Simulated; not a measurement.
A 10-atom cell of BaSrTi2O6 built on tetragonal BaTiO3 (relaxed group Pmm2) was relaxed with 3 functionals, cell and atoms free, the symmetry of the start kept (meshes: PBE 6×4×6, r2SCAN 6×4×6, PBEsol 6×4×6). Spin-unpolarised throughout. Whether this structure exists isn't addressed.

The PBE result:
Space group Pmm2 (No. 25). a = 3.955 Å, b = 7.908 Å, c = 4.094 Å, α = 90.00°, β = 90.00°, γ = 90.00°
```
atom  site  symmetry       x       y       z
  Ba    1c       mm2  0.5000  0.0000  0.4143
  Ti    2g       m..  0.0000  0.7452  0.8981
   O    2h       m..  0.5000  0.7436  0.9419
   O    1a       mm2  0.0000  0.0000  0.9354
   O    2g       m..  0.0000  0.7406  0.4513
  Sr    1d       mm2  0.5000  0.5000  0.3969
   O    1b       mm2  0.0000  0.5000  0.9508
```

Space group Pmm2 (No. 25), orthorhombic; a = 3.955 Å, b = 7.908 Å, c = 4.094 Å in the conventional setting, 12.81 Å³ an atom. Ba is surrounded by 12 O at 2.78–2.96 Å; Ti is surrounded by 6 O at 1.83–2.27 Å; O is surrounded by 2 Ti at 1.99 Å and 2 Sr at 2.68–2.95 Å and 2 Ba at 2.80–2.96 Å; O is surrounded by 2 Ti at 2.02 Å and 4 Ba at 2.78–2.91 Å; O is surrounded by 2 Ti at 1.83–2.27 Å and 2 Sr at 2.75 Å and 2 Ba at 2.85 Å; Sr is surrounded by 12 O at 2.68–3.01 Å; O is surrounded by 2 Ti at 1.95 Å and 4 Sr at 2.69–3.01 Å.

(1) Order the functionals by the relaxed volume, smallest first.
A. PBEsol
B. r2SCAN
C. PBE

(2) How does the cell change with r2SCAN?

(3) How does the cell change with PBEsol?

(4) Held at the r2SCAN cell, what mean stress does PBE find, and does its sign point to its own minimum?

Answers

(1) A (12.21 Å³/atom), B (12.44 Å³/atom), C (12.81 Å³/atom).

(2) a = 3.940 Å, b = 7.876 Å, c = 4.010 Å; the volume differs by -2.8 % from PBE's. Ba is surrounded by 12 O at 2.77–2.90 Å; Ti is surrounded by 6 O at 1.85–2.16 Å; O is surrounded by 2 Ti at 1.97 Å and 2 Sr at 2.69–2.85 Å and 2 Ba at 2.80–2.90 Å (further sites aren't listed).

(3) a = 3.923 Å, b = 7.842 Å, c = 3.970 Å; the volume differs by -4.6 % from PBE's. Ba is surrounded by 12 O at 2.75–2.88 Å; Ti is surrounded by 6 O at 1.86–2.11 Å; O is surrounded by 2 Ti at 1.96 Å and 2 Sr at 2.68–2.82 Å and 2 Ba at 2.78–2.88 Å (further sites aren't listed).

(4) Yes. PBE +3.58 GPa, and its relaxed volume is +2.9 % from r2SCAN's. Compression counts positive, so a positive stress asks for a larger cell.

Wall-clock times with 10 atoms in the input: PBE band structure, 29 s; PBE relaxation, 2.1 min; PBEsol relaxation, 2.7 min; r2SCAN relaxation, 4.4 min. They ran on 2 threads of AMD EPYC 7R13 (Zen 3). Launch command: `dft run input.yaml --threads 2 --pin off --max-ram 29491MiB --backend cpu --events-out ev --progress --plain --runs-dir out`. The times give a sense of scale, and aren't a controlled comparison. The hosts were shared, so the times are rough. The program was a development build.
